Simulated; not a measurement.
# A defect in a wire: W wire along [110], 4 atoms a period, Sn in place of one W, part 2 of 4

Wanted: the relaxed defect and the transmission past it, beside the channels of the perfect wire.

DFT PBE, plane waves, PAW; relaxation of a wire's period (the session's first sound run).

So far. Step 2 (Relaxing the period): The cell's length comes to 4.256 Å with spin left out.

### 3. The wire at its relaxed period

This step: DFT PBE, plane waves, PAW; channels and complex bands of a perfect wire.

At the relaxed period the Bloch states of the perfect wire are found at each energy: those that move forward count the open channels, and those that decay describe how a disturbance dies away inside the wire itself. An energy step of 0.035 eV is under the 0.039 eV that the program asks for its thermal average at 300 K.

Contents of input.yaml:

```yaml
crystal:
  lattice:
    - [8.385, 0.0, 0.0]
    - [0.0, 9.042, 0.0]
    - [0.0, 0.0, 4.2556080352]
  atoms:
    - { symbol: W, position: [0.403010829, 0.409897292, 0.0] }
    - { symbol: W, position: [0.596989171, 0.590050562, 0.0] }
    - { symbol: W, position: [0.403010829, 0.590050562, 0.5] }
    - { symbol: W, position: [0.596989171, 0.409897292, 0.5] }
kpoints:
  mp_grid: { grid: [1, 1, 19] }
scf:
  occupations: { method: fermi_dirac, width: 0.05 }
hamiltonian:
  xc: pbe
output:
  transmission:
    e_range: [-1.26, 1.26]
    de: 0.035
    kmesh: [1, 1]
    reduced_basis: true
    leads: [[0, 0]]
basis:
  ecutwfc: "350 eV"
```

Launch:

```bash
$ dft run input.yaml --threads 4 --pin off --max-ram 16384MiB --backend cpu --events-out ev --progress --plain --runs-dir out
```

Numbers of over 12 decimals in the logs are rounded to 6 here.

The program printed:

```text
Warning: basis.ecutwfc = 350 eV is below the records' recommended 420 eV, and the density's cutoff is lower with it unless basis.ecutrho_ratio is high enough to keep the records' density cutoff: compare with a run at a higher cutoff
[...]
Crystal: 4 atoms, lattice volume = 322.648 Å³
Basis set: ecut = 350 eV, 4779 PW (Γ)
Bands: 34, of which v1, the nominal top of the filled ones, is band 28 counted from 1 (27 counted from 0)
Symmetry: 8 space group operations
[...]
k-points: 10 of 19
[...]
SCF iter   1: F=—  HF=-41526.846212 eV  |F-HF|=—  |Δ(HF+E_count)|=         —  Δρ=6.63e-3  dr2=1.02e-1  ethr=1.77e-3  ⟨swp⟩=6.9  Hψ=1533  notcnv=0
[...]
SCF iter   8: F=-41526.864750 eV  HF=-41526.864750 eV  |F-HF|=6.34e-9  |Δ(HF+E_count)|=   7.52e-9  Δρ=1.57e-6  dr2=1.47e-8  ethr=1.79e-10  ⟨swp⟩=5.0  Hψ=966  notcnv=0
SCF 1 converged in 8 iterations: F = -41526.864750 eV  dr2 = 1.47e-8
[...]
transmission: 5 of 30 steps passed
transmission: 10 of 30 steps passed
[...]
transmission: 30 of 30 steps passed
SCF converged after 8 iterations
Free energy (F): -41526.864750 eV
[...]
Internal energy: -41526.833998 eV  (E = F + TS)
E sigma→0 (E₀):  -41526.849374 eV
Entropy (-TS):   -0.030752 eV (-7.688 meV/atom)
Fermi energy:    1.809600 eV
[...]
--- Band table (eV; the first three rows and the last of 10) ---
  k-point 0: bands = [... 24 lower, 0.6291, 0.6964, 0.7291, 0.7345, 1.4986, 2.0160, 2.6052, 2.9832, ... 2 higher]
  k-point 1: bands = [... 24 lower, 0.3931, 0.4218, 0.9816, 1.0168, 1.3578, 2.0283, 2.7343, 2.9742, ... 2 higher]
  k-point 2: bands = [... 24 lower, 0.1541, 0.3724, 1.0475, 1.2709, 1.3187, 2.0661, 2.9380, 2.9672, ... 2 higher]
  k-point 9: bands = [... 24 lower, -0.2558, 0.0561, 1.1881, 1.5763, 2.0204, 2.0376, 2.1039, 2.1153, ... 2 higher]
--- Transmission ---
  basis      : 551 plane waves across, 5 finite elements along
  points     : 1, standing for a mesh of 1 x 1
  filling    : by the input's occupations and mesh, since the crystals that have channels conduct as metals do. If one of these is a semiconductor, that mesh has misplaced its level
  energies   : 73 from -1.260000 to 1.260000 eV about the Fermi level, 0.035000 eV apart; the leads are filled to 0.000000 eV, and channels, transmission and decay are at 0.000000 eV
  crystal 0  : W4, at the sites [0, 0], period 4.2556 Å: whole cells are its period
    offset         : up to 0.0000 Å between an atom of the period and one for which it stands
    filled         : 9.3 meV under the level at which it is neutral
    channels       : 3.000000e0 a spin
    conductance    : 3.0661e14 S/m² at 300 K; may be off by some 0.0 % by where its bands' edges are placed, 0.0 % from the distance to neutral
```

It took 41 s on 4 threads of Arm Neoverse V1, shared host; peak memory 0.95 GiB; 2.3 min of CPU time.

Numbers from this step:

| Quantity | Value |
| --- | --- |
| energy at zero smearing | -41526.8494 eV |
| channels at the energy nearest the Fermi level, one spin | 3 |
| conductance of the lead as this run defines it | 3.000 G₀ |
| band gap | 0 eV |

Open channels of the lead, one spin against energy, zero at the Fermi level:

| energy (eV) | open channels of the lead, one spin |
| --- | --- |
| -1.190 | 6 |
| -1.085 | 4 |
| -1.015 | 6 |
| -0.910 | 4 |
| -0.805 | 4 |
| -0.700 | 4 |
| -0.595 | 4 |
| -0.490 | 4 |
| -0.385 | 4 |
| -0.315 | 4 |
| -0.210 | 3 |
| -0.105 | 3 |
| 0.000 | 3 |
| 0.105 | 3 |
| 0.210 | 4 |
| 0.315 | 4 |
| 0.385 | 4 |
| 0.490 | 4 |
| 0.595 | 2 |
| 0.700 | 2 |
| 0.805 | 3 |
| 0.910 | 3 |
| 1.015 | 3 |
| 1.085 | 3 |
| 1.190 | 2 |

The slowest values at each energy, most degenerate partners merged, listed up to 1.5 1/Å. The Im kz of the slowest decaying states by energy, zero at the Fermi level:

| energy (eV) | decay 1 (Å⁻¹) | decay 2 (Å⁻¹) | decay 3 (Å⁻¹) | decay 4 (Å⁻¹) |
| --- | --- | --- | --- | --- |
| -1.190 | 0.353 | 0.628 | 0.721 | 0.846 |
| -1.085 | 0.0028 | 0.00802 | 0.349 | 0.611 |
| -1.015 | 0.345 | 0.599 | 0.680 | 0.854 |
| -0.910 | 0.0739 | 0.339 | 0.580 | 0.653 |
| -0.805 | 0.111 | 0.332 | 0.560 | 0.625 |
| -0.700 | 0.135 | 0.323 | 0.538 | 0.595 |
| -0.595 | 0.152 | 0.313 | 0.515 | 0.562 |
| -0.490 | 0.166 | 0.302 | 0.490 | 0.528 |
| -0.385 | 0.176 | 0.288 | 0.462 | 0.490 |
| -0.315 | 0.182 | 0.278 | 0.442 | 0.462 |
| -0.210 | 0.0594 | 0.189 | 0.261 | 0.408 |
| -0.105 | 0.0805 | 0.195 | 0.240 | 0.363 |
| 0.000 | 0.0934 | 0.199 | 0.215 | 0.298 |
| 0.105 | 0.102 | 0.190 | 0.202 | 0.210 |
| 0.210 | 0.0829 | 0.100 | 0.129 | 0.203 |
| 0.315 | 0.103 | 0.135 | 0.187 | 0.204 |
| 0.385 | 0.101 | 0.173 | 0.204 | 0.212 |
| 0.490 | 0.0938 | 0.202 | 0.205 | 0.237 |
| 0.595 | 0.0675 | 0.0813 | 0.200 | 0.225 |
| 0.700 | 0.0596 | 0.0977 | 0.197 | 0.240 |
| 0.805 | 0.109 | 0.193 | 0.251 | 0.275 |
| 0.910 | 0.108 | 0.187 | 0.260 | 0.282 |
| 1.015 | 0.0972 | 0.180 | 0.268 | 0.288 |
| 1.085 | 0.0824 | 0.175 | 0.272 | 0.290 |
| 1.190 | 0.0322 | 0.143 | 0.165 | 0.176 |

By hand: the program gives 3.0661 × 10^14 S/m² over the cell's cross-section of 75.82 Å² = 7.582 × 10^-19 m², so one cell conducts 2.325 × 10^-4 S. Divided by G0 = 2e²/h = 7.748 × 10^-5 S this is 3.00 G0, a resistance of 4.30 kΩ.

At the computed energy nearest the Fermi level there are 3 channels a spin, and the thermal average gives 3.00 G₀.

### 4. Relaxation of the scattering region

This step: DFT PBE, plane waves, PAW; relaxation of a junction in a wire, ends held.

System of this step: W wire along [110], 4 atoms a period, Sn in place of one W. The cell holds 28 atoms: 27 W and 1 Sn. Its edges and angles: a = 8.385 Å, b = 9.042 Å, c = 29.789 Å, α = 90.0°, β = 90.0°, γ = 90.0°. Regions: held atoms, 16 atoms (16 W); free atoms, 12 atoms (11 W and 1 Sn). Vacuum lies along a and b. The structure's axis is c.

12 atoms at the defect are free to relax, while 16 stay where the perfect wire has them, so that the ends still repeat as a lead. The cutoff is set under the files' recommended one to save time.

Contents of input.yaml:

```yaml
crystal:
  lattice:
    - [8.385, 0.0, 0.0]
    - [0.0, 9.042, 0.0]
    - [0.0, 0.0, 29.7892562462]
  atoms:
    - { symbol: W, position: [0.403010829, 0.409897292, 0.0] }
    - { symbol: W, position: [0.596989171, 0.590050562, 0.0] }
    - { symbol: W, position: [0.403010829, 0.590050562, 0.071428571] }
    - { symbol: W, position: [0.596989171, 0.409897292, 0.071428571] }
    - { symbol: W, position: [0.403010829, 0.409897292, 0.142857143] }
    - { symbol: W, position: [0.596989171, 0.590050562, 0.142857143] }
    - { symbol: W, position: [0.403010829, 0.590050562, 0.214285714] }
    - { symbol: W, position: [0.596989171, 0.409897292, 0.214285714] }
    - { symbol: W, position: [0.403010829, 0.409897292, 0.285714286] }
    - { symbol: W, position: [0.596989171, 0.590050562, 0.285714286] }
    - { symbol: W, position: [0.403010829, 0.590050562, 0.357142857] }
    - { symbol: W, position: [0.596989171, 0.409897292, 0.357142857] }
    - { symbol: W, position: [0.403010829, 0.409897292, 0.428571429] }
    - { symbol: W, position: [0.596989171, 0.590050562, 0.428571429] }
    - { symbol: W, position: [0.403010829, 0.590050562, 0.5] }
    - { symbol: Sn, position: [0.596989171, 0.409897292, 0.5], spin: 0.3 }
    - { symbol: W, position: [0.403010829, 0.409897292, 0.571428571] }
    - { symbol: W, position: [0.596989171, 0.590050562, 0.571428571] }
    - { symbol: W, position: [0.403010829, 0.590050562, 0.642857143] }
    - { symbol: W, position: [0.596989171, 0.409897292, 0.642857143] }
    - { symbol: W, position: [0.403010829, 0.409897292, 0.714285714] }
    - { symbol: W, position: [0.596989171, 0.590050562, 0.714285714] }
    - { symbol: W, position: [0.403010829, 0.590050562, 0.785714286] }
    - { symbol: W, position: [0.596989171, 0.409897292, 0.785714286] }
    - { symbol: W, position: [0.403010829, 0.409897292, 0.857142857] }
    - { symbol: W, position: [0.596989171, 0.590050562, 0.857142857] }
    - { symbol: W, position: [0.403010829, 0.590050562, 0.928571429] }
    - { symbol: W, position: [0.596989171, 0.409897292, 0.928571429] }
magnetization:
  spin_polarized: true
kpoints:
  mp_grid: { grid: [1, 1, 1] }
scf:
  occupations: { method: fermi_dirac, width: 0.1 }
hamiltonian:
  xc: pbe
relax:
  constraints: [{ sites: [0, 1, 2, 3, 4, 5, 6, 7, 20, 21, 22, 23, 24, 25, 26, 27] }]
  f_tol: 0.06
  max_steps: 35
basis:
  ecutwfc: "350 eV"
```

The program printed:

```text
[...]
Warning: crystal.symmetry: narrowed to the stabiliser of the relax constraints — unitary ops 2 → 1; lowered at sites 8, 9, 20, 21 (the operations that carried what is held of a site onto what its image site leaves free; the constrained walk keeps no symmetry that its constraints do not admit)
[...]
Crystal: 28 atoms, lattice volume = 2258.537 Å³
Basis set: ecut = 350 eV, 33581 PW (Γ), exchange–correlation on 108×120×384 points (8 copies of the dense FFT grid, shifted against one another)
Bands: 236, of which v1, the nominal top of the filled ones, is band 196 counted from 1 (195 counted from 0)
Symmetry: 1 space group operations
k-points: 1
[...]
Starting moments: Σ|m| = 0.3 μB on 1 of 28 sites
[...]
SCF iter   1: F=—  HF=-286368.452291 eV  |F-HF|=—  |Δ(HF+E_count)|=         —  Δρ=2.35e-2 (↑2.35e-2 ↓2.35e-2)  dr2=1.64e2  dr2_m=2.21e-3  M=0.101 μB ∫|m|=0.122 μB  β_m=0.30  ethr=3.10e-3  ⟨swp⟩=8.0  Hψ=1940  notcnv=0
[...]
spin=Collinear: LDOS preconditioning applied to the charge; magnetization (m = ρ↑ − ρ↓) channel mixes plain (no charge-response kernel on spin).
SCF iter   2: F=—  HF=-286335.748605 eV  |F-HF|=—  |Δ(HF+E_count)|=    3.27e1  Δρ=1.31e-2 (↑1.31e-2 ↓1.31e-2)  dr2=3.82e1  dr2_m=1.40e-3  M=0.063 μB ∫|m|=0.090 μB  β_m=0.41  ethr=3.10e-3  ⟨swp⟩=5.0  Hψ=1164  notcnv=0
[...]
SCF iter  10: F=-286327.918155 eV  HF=-286327.918156 eV  |F-HF|=1.02e-6  |Δ(HF+E_count)|=   6.89e-6  Δρ=5.51e-6 (↑5.51e-6 ↓4.77e-6)  dr2=5.22e-6  dr2_m=6.48e-8  M=0.005 μB ∫|m|=0.008 μB  ethr=6.87e-9  ⟨swp⟩=1.5  Hψ=1212  notcnv=0
WARN: the starting moments were not kept: the SCF closed with an absolute magnetisation of 8.0e-3 μB, where they sum to 0.3 μB in size (1 site). That is at most 0.1 of that sum. Measured as dr2_m measures the in/out step, that magnetisation stands 2.9e-6 eV from none, at or under the dr2_threshold of 9.0e-5 eV: it is no larger than a step whose dr2_m would equal this threshold. The system may hold no moment; this SCF [...]
SCF 1 converged in 10 iterations: F = -286327.918155 eV  dr2 = 5.22e-6
[...]
relax step   1: F+E_penalty+E_count = -286327.91815496 eV  Δ(F+E_penalty+E_count) = +0.000e0 eV  max|allowed force component| = 7.029e0 eV/Å  Δτ_max = 0.0000 Å  (10 SCF iters, dr2 threshold 9.00e-5 eV, accepted)
[...]
Starting moments: Σ|m| = 0.3 μB on 1 of 28 sites; this step starts from the density that it was given
[...]
SCF iter   7: F=-286329.531126 eV  HF=-286329.531125 eV  |F-HF|=1.06e-6  |Δ(HF+E_count)|=   1.46e-5  Δρ=6.86e-6 (↑6.74e-6 ↓6.86e-6)  dr2=6.55e-6  dr2_m=6.02e-8  M=0.001 μB ∫|m|=0.002 μB  ethr=1.50e-8  ⟨swp⟩=4.0  Hψ=1050  notcnv=0
the starting moments were not kept: the SCF closed with an absolute magnetisation of 2.0e-3 μB, where they sum to 0.3 μB in size (1 site). That is at most 0.1 of that sum. Measured as dr2_m measures the in/out step, that magnetisation stands 1.5e-7 eV from none, at or under the dr2_threshold of 1.0e-4 eV: it is no larger than a step whose dr2_m would equal this threshold.
SCF 2 converged in 7 iterations: F = -286329.531126 eV  dr2 = 6.55e-6
[...]
relax step   2: F+E_penalty+E_count = -286329.53112568 eV  Δ(F+E_penalty+E_count) = -1.613e0 eV  max|allowed force component| = 2.269e0 eV/Å  Δτ_max = 0.1949 Å  (7 SCF iters, dr2 threshold 1.00e-4 eV, accepted)
[...]
SCF iter   6: F=-286330.169367 eV  HF=-286330.169375 eV  |F-HF|=8.14e-6  |Δ(HF+E_count)|=   4.80e-5  Δρ=1.13e-5 (↑1.13e-5 ↓1.13e-5)  dr2=2.87e-5  dr2_m=6.25e-8  M=0.000 μB ∫|m|=0.001 μB  ethr=2.55e-8  ⟨swp⟩=2.0  Hψ=1340  notcnv=0
[...]
SCF 3 converged in 6 iterations: F = -286330.169367 eV  dr2 = 2.87e-5
relax step   3: F+E_penalty+E_count = -286330.16936725 eV  Δ(F+E_penalty+E_count) = -6.382e-1 eV  max|allowed force component| = 8.692e-1 eV/Å  Δτ_max = 0.1949 Å  (6 SCF iters, dr2 threshold 1.00e-4 eV, accepted)
[... from here on, the SCF cycles and remarks between the steps are left out ...]
relax step   4: F+E_penalty+E_count = -286330.40216319 eV  Δ(F+E_penalty+E_count) = -2.328e-1 eV  max|allowed force component| = 1.768e-1 eV/Å  Δτ_max = 0.1938 Å  (6 SCF iters, dr2 threshold 7.87e-5 eV, accepted)
relax step   5: F+E_penalty+E_count = -286330.46247693 eV  Δ(F+E_penalty+E_count) = -6.031e-2 eV  max|allowed force component| = 1.402e-1 eV/Å  Δτ_max = 0.1890 Å  (11 SCF iters, accepted)
relax step   6: F+E_penalty+E_count = -286330.50941776 eV  Δ(F+E_penalty+E_count) = -4.694e-2 eV  max|allowed force component| = 1.871e-1 eV/Å  Δτ_max = 0.2000 Å  (11 SCF iters, accepted)
relax step   7: F+E_penalty+E_count = -286330.54611522 eV  Δ(F+E_penalty+E_count) = -3.670e-2 eV  max|allowed force component| = 1.008e-1 eV/Å  Δτ_max = 0.1951 Å  (8 SCF iters, dr2 threshold 2.20e-5 eV, accepted)
relax step   8: F+E_penalty+E_count = -286330.56406818 eV  Δ(F+E_penalty+E_count) = -1.795e-2 eV  max|allowed force component| = 1.332e-1 eV/Å  Δτ_max = 0.1950 Å  (11 SCF iters, accepted)
relax step   9: F+E_penalty+E_count = -286330.57036820 eV  Δ(F+E_penalty+E_count) = -6.300e-3 eV  max|allowed force component| = 1.583e-1 eV/Å  Δτ_max = 0.1983 Å  (8 SCF iters, dr2 threshold 5.14e-6 eV, accepted)
relax step  10: F+E_penalty+E_count = -286330.57633353 eV  Δ(F+E_penalty+E_count) = -5.965e-3 eV  max|allowed force component| = 9.111e-2 eV/Å  Δτ_max = 0.0486 Å  (7 SCF iters, dr2 threshold 2.51e-5 eV, accepted)
relax step  11: F+E_penalty+E_count = -286330.59123911 eV  Δ(F+E_penalty+E_count) = -1.491e-2 eV  max|allowed force component| = 1.931e-1 eV/Å  Δτ_max = 0.1112 Å  (10 SCF iters, accepted)
relax step  12: F+E_penalty+E_count = -286330.64750634 eV  Δ(F+E_penalty+E_count) = -5.627e-2 eV  max|allowed force component| = 2.992e-1 eV/Å  Δτ_max = 0.2000 Å  (8 SCF iters, dr2 threshold 1.23e-5 eV, accepted)
relax step  13: F+E_penalty+E_count = -286330.72119940 eV  Δ(F+E_penalty+E_count) = -7.369e-2 eV  max|allowed force component| = 3.955e-1 eV/Å  Δτ_max = 0.1941 Å  (7 SCF iters, dr2 threshold 8.95e-5 eV, accepted)
relax step  14: F+E_penalty+E_count = -286330.82804507 eV  Δ(F+E_penalty+E_count) = -1.068e-1 eV  max|allowed force component| = 4.378e-1 eV/Å  Δτ_max = 0.1957 Å  (7 SCF iters, dr2 threshold 1.00e-4 eV, accepted)
relax step  15: F+E_penalty+E_count = -286330.86761872 eV  Δ(F+E_penalty+E_count) = -3.957e-2 eV  max|allowed force component| = 2.374e-1 eV/Å  Δτ_max = 0.1074 Å  (6 SCF iters, dr2 threshold 1.00e-4 eV, accepted)
relax step  16: F+E_penalty+E_count = -286330.88217020 eV  Δ(F+E_penalty+E_count) = -1.455e-2 eV  max|allowed force component| = 3.417e-1 eV/Å  Δτ_max = 0.1924 Å  (8 SCF iters, dr2 threshold 1.66e-5 eV, accepted)
relax step  17: F+E_penalty+E_count = -286330.89777371 eV  Δ(F+E_penalty+E_count) = -1.560e-2 eV  max|allowed force component| = 9.697e-2 eV/Å  Δτ_max = 0.0669 Å  (7 SCF iters, dr2 threshold 3.43e-5 eV, accepted)
relax step  18: F+E_penalty+E_count = -286330.89812792 eV  Δ(F+E_penalty+E_count) = -3.542e-4 eV  max|allowed force component| = 1.019e-1 eV/Å  Δτ_max = 0.1072 Å  (10 SCF iters, accepted)
relax step  19: F+E_penalty+E_count = -286330.90215309 eV  Δ(F+E_penalty+E_count) = -4.025e-3 eV  max|allowed force component| = 8.397e-2 eV/Å  Δτ_max = 0.0367 Å  (9 SCF iters, accepted)
relax step  20: F+E_penalty+E_count = -286330.90286740 eV  Δ(F+E_penalty+E_count) = -7.143e-4 eV  max|allowed force component| = 1.487e-2 eV/Å  Δτ_max = 0.0133 Å  (6 SCF iters, dr2 threshold 4.78e-6 eV, accepted)
[...]
SCF iter   4: F=-286330.902868 eV  HF=-286330.902868 eV  |F-HF|=4.37e-9  |Δ(HF+E_count)|=   6.34e-8  Δρ=2.60e-7 (↑2.60e-7 ↓2.59e-7)  dr2=1.38e-8  dr2_m=2.95e-13  M=-0.000 μB ∫|m|=0.000 μB  ethr=2.55e-11  ⟨swp⟩=4.0  Hψ=1068  notcnv=0
[...]
SCF 21 converged in 4 iterations: F = -286330.902868 eV  dr2 = 1.38e-8
relax step  21: F+E_penalty+E_count = -286330.90286802 eV  Δ(F+E_penalty+E_count) = -6.195e-7 eV  max|allowed force component| = 1.480e-2 eV/Å  Δτ_max = 0.0000 Å  (4 SCF iters, accepted)
SCF converged after 4 iterations
Magnetization: -0.0000 μB (196.0000 up, 196.0000 down)
Absolute magnetization: 0.0000 μB (∫|ρ↑−ρ↓|, with the PAW one-centre terms)
[...]
Per-site moments (μB) at R_I (Å): [(7.0271078240970445e-9, 0.949556), (-5.509478613008726e-9, 0.949556), (-1.8240586966981724e-8, 0.949556), (2.018364337898022e-8, 0.949556), (-8.362869199084958e-9, 0.949556), (2.2126311472603806e-11, 0.949556), (1.1957080676840045e-8, 0.949556), (-1.54584892362206e-8, 0.949556), (-3.93884742062355e-8, 0.948263), (-8.824603548079486e-10, 0.948263), (7.81341240850612e-8, 0.951600), (- [...]
Free energy (F): -286330.902868 eV
[...]
Internal energy: -286329.932857 eV  (E = F + TS)
E sigma→0 (E₀):  -286330.417862 eV
Entropy (-TS):   -0.970011 eV (-34.643 meV/atom)
Fermi energy:    1.730930 eV
[...]
--- Forces (eV/Å), atoms counted from 1 ---
  atom   1  W     -0.05148444    -0.01055458     0.04260309
  atom   2  W      0.01435067     0.06951931     0.01461805
  atom   3  W     -0.03772569     0.03531742    -0.04806856
  atom   4  W      0.06556386    -0.08452154     0.01710823
  atom   5  W      0.00511623     0.06809643     0.43468931
  atom   6  W      0.12295233     0.24204540    -0.15581766
  atom   7  W      0.10284371    -0.18539678     0.05626844
  atom   8  W     -0.23516158    -0.06788065     0.67994789
  atom   9  W      0.01480007     0.00163387     0.00364019
  atom  10  W      0.00781876     0.00731143    -0.00074729
  atom  11  W     -0.00419741    -0.00430589     0.00603454
  atom  12  W     -0.01273209     0.01156741    -0.00228764
  atom  13  W      0.00910206    -0.00248456     0.00608833
  atom  14  W     -0.00656441    -0.00646175     0.00876666
  atom  15  W     -0.00433679    -0.00041125    -0.01412777
  atom  16  Sn     0.00232993    -0.00235399    -0.00349909
  atom  17  W      0.00309834     0.00106673     0.00299644
  atom  18  W     -0.00232213     0.00256576     0.00253999
  atom  19  W      0.00303699    -0.00299132    -0.00370146
  atom  20  W     -0.00622541     0.00563641    -0.00137997
  atom  21  W      0.13348329    -0.04171762    -0.01989195
  atom  22  W      0.16339885    -0.12901550    -0.73708302
  atom  23  W     -0.19777543     0.08755450     0.21512582
  atom  24  W     -0.09168470     0.02441028    -0.51134145
  atom  25  W     -0.04611478    -0.04136205     0.03254725
  atom  26  W     -0.00009375     0.07418864    -0.00085030
  atom  27  W     -0.00209674     0.03048355     0.05022304
  atom  28  W      0.05073724    -0.08201174    -0.07437647
  max |Σ_I F_I| component: 1.17e-4 eV/Å
--- Relaxed structure (21 steps of the walk, 21 accepted, 0 SCFs on fresh bases) ---
  F+E_penalty+E_count = -286330.90286802 eV   max|allowed force component| = 1.480e-2 eV/Å
  atoms:
    - { symbol: W, position: [0.403010829, 0.409897, 0.0] }
    - { symbol: W, position: [0.596989171, 0.590050562, 0.0] }
    - { symbol: W, position: [0.403010829, 0.590050562, 0.071428571] }
    - { symbol: W, position: [0.596989171, 0.409897, 0.071428571] }
    - { symbol: W, position: [0.403010829, 0.409897, 0.142857143] }
    - { symbol: W, position: [0.596989171, 0.590050562, 0.142857143] }
    - { symbol: W, position: [0.403010829, 0.590050562, 0.214285714] }
    - { symbol: W, position: [0.596989171, 0.409897, 0.214285714] }
    - { symbol: W, position: [0.389304, 0.389474, 0.279650] }
    - { symbol: W, position: [0.583900, 0.560451, 0.295822] }
    - { symbol: W, position: [0.415422, 0.519223, 0.372230] }
    - { symbol: W, position: [0.598347, 0.345277, 0.348601] }
    - { symbol: W, position: [0.488717, 0.372694, 0.450153] }
    - { symbol: W, position: [0.667895, 0.530982, 0.414628] }
    - { symbol: W, position: [0.513526, 0.581857, 0.498890] }
    - { symbol: Sn, position: [0.792474, 0.401402, 0.499836] }
    - { symbol: W, position: [0.501976, 0.393301, 0.555948] }
    - { symbol: W, position: [0.688241, 0.562154, 0.580687] }
    - { symbol: W, position: [0.448206, 0.562943, 0.631384] }
    - { symbol: W, position: [0.633859, 0.390541, 0.652602] }
    - { symbol: W, position: [0.403010829, 0.409897, 0.714285714] }
    - { symbol: W, position: [0.596989171, 0.590050562, 0.714285714] }
    - { symbol: W, position: [0.403010829, 0.590050562, 0.785714286] }
    - { symbol: W, position: [0.596989171, 0.409897, 0.785714286] }
    - { symbol: W, position: [0.403010829, 0.409897, 0.857143] }
    - { symbol: W, position: [0.596989171, 0.590050562, 0.857143] }
    - { symbol: W, position: [0.403010829, 0.590050562, 0.928571429] }
    - { symbol: W, position: [0.596989171, 0.409897, 0.928571429] }
```

Elapsed: 6.3 min, on 4 threads; peak memory 2.5 GiB.

(Part 2 of 4 ends here.)

[Logs are printed without paths, hosts, clocks, repeated set-up lines and the standing remarks that a program may print on its own settings, such as how far it seeks lower states.]

[Hosts, paths, dates, database ids (printed as entryN), source tags and the programs' standing remarks are cut or masked in the printed files.]
